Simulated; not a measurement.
Input, command and steps of a relaxation.

```yaml
crystal:
  lattice:
    - [4.9745284491, 0.0, 0.0]
    - [-2.4872642245, 4.3080680088, 0.0]
    - [0.0, 0.0, 8.1724398008]
  atoms:
    - { symbol: Rb, position: [0.3333333333, 0.6666666667, 0.6342] }
    - { symbol: Rb, position: [0.6666666667, 0.3333333333, 0.3658] }
    - { symbol: Tl, position: [0.3333333333, 0.6666666667, 0.2507] }
    - { symbol: Tl, position: [0.6666666667, 0.3333333333, 0.7493] }
    - { symbol: Ge, position: [0.0, 0.0, 0.0] }
basis:
  ecutwfc: 420
kpoints:
  mp_grid: { grid: [6, 6, 2] }
hamiltonian:
  xc: pbe
scf:
  occupations: { method: gaussian, width: 0.1 }
  lower_state_search: "off"
output:
  forces: true
  stress: true
  eigenvalues: true
relax:
  adjacent_minimum: "off"
  f_tol: 0.04
  max_steps: 70
  cell: { stress_tol: 0.4 }
```

```bash
dft run input.yaml --threads 1 --pin off --max-ram 2560MiB --backend cpu --events-out ev --progress --plain --runs-dir out
```

Theory: DFT PBE, scalar-relativistic, plane waves, PAW.

Of 18 frames 10 are shown, positions in Å and forces in eV/Å; the SCF threshold varies from step to step. Steps run on the plane waves of an earlier cell, with a Pulay correction in the pressure. The basis is chosen afresh for the last frame, the zero of the energies, and at times for earlier ones too; energy and pressure can step there, also at an unchanged geometry. Here that happened at step 12 (-5 meV/atom, 0.2 GPa); frames between the last choice of the basis and such a step carry an error that grows, as the cell changes, to that size.

```xyz
5
Lattice="4.9745 0.0000 0.0000 -2.4873 4.3081 0.0000 0.0000 0.0000 8.1724" Properties=species:S:1:pos:R:3:forces:R:3 pbc="T T T" step=1 free_energy_over_end_meV_per_atom=774.81 pressure_GPa=5.44
Rb    0.0000    2.8720    5.1830    0.0000    0.0000    0.6883
Rb    2.4873    1.4360    2.9895    0.0000    0.0000   -0.6883
Tl    0.0000    2.8720    2.0488    0.0000    0.0000   -3.0867
Tl    2.4873    1.4360    6.1236    0.0000    0.0000    3.0867
Ge    0.0000    0.0000    0.0000    0.0000    0.0000    0.0000
5
Lattice="5.0993 0.0000 0.0000 -2.5496 4.4161 0.0000 0.0000 0.0000 8.1228" Properties=species:S:1:pos:R:3:forces:R:3 pbc="T T T" step=3 free_energy_over_end_meV_per_atom=310.77 pressure_GPa=1.27
Rb    0.0000    2.9441    5.2075    0.0000    0.0000    0.2517
Rb    2.5496    1.4720    2.9153    0.0000    0.0000   -0.2517
Tl    0.0000    2.9441    1.6410    0.0000    0.0000   -1.9826
Tl    2.5496    1.4720    6.4818    0.0000    0.0000    1.9826
Ge    0.0000    0.0000    0.0000    0.0000    0.0000    0.0000
5
Lattice="5.1293 0.0000 0.0000 -2.5647 4.4421 0.0000 0.0000 0.0000 8.0379" Properties=species:S:1:pos:R:3:forces:R:3 pbc="T T T" step=5 free_energy_over_end_meV_per_atom=87.47 pressure_GPa=0.53
Rb    0.0000    2.9614    5.1947    0.0000    0.0000    0.1523
Rb    2.5647    1.4807    2.8432    0.0000    0.0000   -0.1523
Tl    0.0000    2.9614    1.2338    0.0000    0.0000   -0.6958
Tl    2.5647    1.4807    6.8041    0.0000    0.0000    0.6958
Ge    0.0000    0.0000    0.0000    0.0000    0.0000    0.0000
5
Lattice="5.1897 0.0000 0.0000 -2.5948 4.4944 0.0000 0.0000 0.0000 8.2043" Properties=species:S:1:pos:R:3:forces:R:3 pbc="T T T" step=7 free_energy_over_end_meV_per_atom=51.23 pressure_GPa=0.27
Rb    0.0000    2.9963    5.3726    0.0000    0.0000    0.0934
Rb    2.5948    1.4981    2.8317    0.0000    0.0000   -0.0934
Tl    0.0000    2.9963    1.0444    0.0000    0.0000    0.0018
Tl    2.5948    1.4981    7.1599    0.0000    0.0000   -0.0018
Ge    0.0000    0.0000    0.0000    0.0000    0.0000    0.0000
5
Lattice="5.1682 0.0000 0.0000 -2.5841 4.4758 0.0000 0.0000 0.0000 8.8259" Properties=species:S:1:pos:R:3:forces:R:3 pbc="T T T" step=9 free_energy_over_end_meV_per_atom=35.85 pressure_GPa=0.03
Rb    0.0000    2.9839    5.9356    0.0000    0.0000   -0.0027
Rb    2.5841    1.4919    2.8903    0.0000    0.0000    0.0027
Tl    0.0000    2.9839    1.0470    0.0000    0.0000   -0.0173
Tl    2.5841    1.4919    7.7788    0.0000    0.0000    0.0173
Ge    0.0000    0.0000    0.0000    0.0000    0.0000    0.0000
5
Lattice="5.1321 0.0000 0.0000 -2.5661 4.4445 0.0000 0.0000 0.0000 9.2345" Properties=species:S:1:pos:R:3:forces:R:3 pbc="T T T" step=10 free_energy_over_end_meV_per_atom=29.12 pressure_GPa=-0.03
Rb    0.0000    2.9630    6.2770    0.0000    0.0000   -0.0112
Rb    2.5661    1.4815    2.9575    0.0000    0.0000    0.0112
Tl    0.0000    2.9630    1.0421    0.0000    0.0000   -0.0122
Tl    2.5661    1.4815    8.1924    0.0000    0.0000    0.0122
Ge    0.0000    0.0000    0.0000    0.0000    0.0000    0.0000
5
Lattice="5.0724 0.0000 0.0000 -2.5362 4.3929 0.0000 0.0000 0.0000 9.6337" Properties=species:S:1:pos:R:3:forces:R:3 pbc="T T T" step=12 free_energy_over_end_meV_per_atom=20.48 pressure_GPa=0.18
Rb    0.0000    2.9286    6.5997    0.0000    0.0000   -0.0206
Rb    2.5362    1.4643    3.0340    0.0000    0.0000    0.0206
Tl    0.0000    2.9286    1.0341    0.0000    0.0000    0.0297
Tl    2.5362    1.4643    8.5996    0.0000    0.0000   -0.0297
Ge    0.0000    0.0000    0.0000    0.0000    0.0000    0.0000
5
Lattice="4.9693 0.0000 0.0000 -2.4846 4.3035 0.0000 0.0000 0.0000 10.4442" Properties=species:S:1:pos:R:3:forces:R:3 pbc="T T T" step=14 free_energy_over_end_meV_per_atom=7.73 pressure_GPa=0.15
Rb    0.0000    2.8690    7.2027    0.0000    0.0000   -0.0055
Rb    2.4846    1.4345    3.2416    0.0000    0.0000    0.0055
Tl    0.0000    2.8690    1.0509    0.0000    0.0000    0.0741
Tl    2.4846    1.4345    9.3933    0.0000    0.0000   -0.0741
Ge    0.0000    0.0000    0.0000    0.0000    0.0000    0.0000
5
Lattice="4.8448 0.0000 0.0000 -2.4224 4.1957 0.0000 0.0000 0.0000 11.2281" Properties=species:S:1:pos:R:3:forces:R:3 pbc="T T T" step=16 free_energy_over_end_meV_per_atom=2.17 pressure_GPa=0.11
Rb    0.0000    2.7972    7.7674    0.0000    0.0000   -0.0030
Rb    2.4224    1.3986    3.4607    0.0000    0.0000    0.0030
Tl    0.0000    2.7972    1.1070    0.0000    0.0000    0.0698
Tl    2.4224    1.3986   10.1211    0.0000    0.0000   -0.0698
Ge    0.0000    0.0000    0.0000    0.0000    0.0000    0.0000
5
Lattice="4.8651 0.0000 0.0000 -2.4325 4.2133 0.0000 0.0000 0.0000 11.1434" Properties=species:S:1:pos:R:3:forces:R:3 pbc="T T T" step=18 free_energy_over_end_meV_per_atom=0.00 pressure_GPa=0.06
Rb    0.0000    2.8088    7.6938    0.0000    0.0000    0.0036
Rb    2.4325    1.4044    3.4497    0.0000    0.0000   -0.0036
Tl    0.0000    2.8088    1.1188    0.0000    0.0000    0.0018
Tl    2.4325    1.4044   10.0246    0.0000    0.0000   -0.0018
Ge    0.0000    0.0000    0.0000    0.0000    0.0000    0.0000
```

The start puts this composition into another compound's structure type, which needn't suit it. The cell swells from 35.0 to 45.7 Å³ an atom, so the end can be far from any stable crystal. At the end the space group is P-3m1 (tolerance 0.05 Å).

It took 110 s on 1 thread of Arm Neoverse V2, with other jobs on the host, peak memory 0.49 GiB.

The k mesh is coarse. Spin–orbit coupling is left out, which can shift energies with elements as heavy as these.